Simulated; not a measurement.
Levels of theory for In4AsN3 (ordering on zincblende)

All numbers come from an electronic-structure code. All values are calculated for a non-magnetic cell, which may be hypothetical.

In4AsN3, ordered on the zincblende lattice (R3m) with 8 atoms a cell, relaxed with r2SCAN. Space group R3m (No. 160), trigonal; conventional cell a = 3.678 Å, c = 37.429 Å, 18.27 Å³ an atom. N has 4 In at 2.14–2.23 Å; N has 4 In at 2.17–2.22 Å; N has 4 In at 2.19–2.21 Å; As has 4 In at 2.54–2.67 Å; In has 4 N at 2.17–2.23 Å; In has 4 N at 2.19–2.22 Å; In has 3 N at 2.21 Å and 1 As at 2.67 Å; In has 1 N at 2.14 Å and 3 As at 2.54 Å.

```
N As In
1.0
     1.83910    1.06181   12.47625
    -1.83910    1.06181   12.47625
     0.00000   -2.12361   12.47625
N As In
3 1 4
Direct
  0.00789 0.00789 0.00789
  0.75020 0.75020 0.75020
  0.49240 0.49240 0.49240
  0.24703 0.24703 0.24703
  0.69231 0.69231 0.69231
  0.43388 0.43388 0.43388
  0.17560 0.17560 0.17560
  0.95070 0.95070 0.95070
```

Relaxed lattice by functional, symmetry kept:
```json
{"functional": "PBE", "k mesh": "8×8×8", "a (Å)": "3.715", "c (Å)": "37.875", "volume (Å³/atom)": "18.86"}
{"functional": "r2SCAN", "k mesh": "8×8×8", "a (Å)": "3.678", "c (Å)": "37.429", "volume (Å³/atom)": "18.27"}
```

On this one geometry the levels give:
```csv
level,k mesh,gap (eV),kind,edges,least direct gap (eV)
PBE,8×8×8,none (overlap 0.32),–,–,–
PBE+SOC,8×8×8,none (overlap 0.34),–,–,–
r2SCAN,8×8×8,none (overlap 0.41),–,–,–
HSE06,4×4×4,none (overlap 0.47),–,–,–
```
All runs use a smearing of 0.02 eV.
Wave cutoffs: 420 eV, 500 eV (r2SCAN).
Points off the special ones are mesh points or PBE's searched band edges, reused at the other levels.

With HSE06 the bands overlap by 0.47 eV (counted from 1, band 41 peaks at Γ and band 42 bottoms out at Γ–S₀ (0.30 of the way from Γ)): no gap. (Only one starting filling was tried, which a hybrid may keep.) With PBE+SOC the bands overlap by 0.34 eV (counted from 1, band 82 peaks at Γ–S₀ (0.10 of the way from Γ) and band 83 bottoms out at Γ–S₀ (0.30 of the way from Γ)): no gap.

No level opens a gap.

Only the levels marked +SOC include spin-orbit coupling.

Where bands overlap the cell is a metal at that level, and these k meshes limit energies, forces and stress. Overlaps of a few tenths of an eV in semilocal functionals can be an artefact that a hybrid or GW lifts.

Run times: 6 timed runs behind this (inputs of 8 atoms) took 19 s to 2.7 min of wall time each (median 88 s), on 2 threads of AMD EPYC 7R13 (Zen 3), plus one NVIDIA H100 GPU for 2 of the runs. Among them: PBE band structure, 27 s on 2 threads; r2SCAN single point, 34 s on 2 threads; r2SCAN relaxation, 2.4 min on 2 threads; PBE relaxation, 2.4 min on 2 threads; HSE06 single point, 2.7 min on one NVIDIA H100 GPU, with 2 threads. The times give a sense of scale, and aren't a controlled comparison. The hosts were shared with other jobs. The program was a development build.
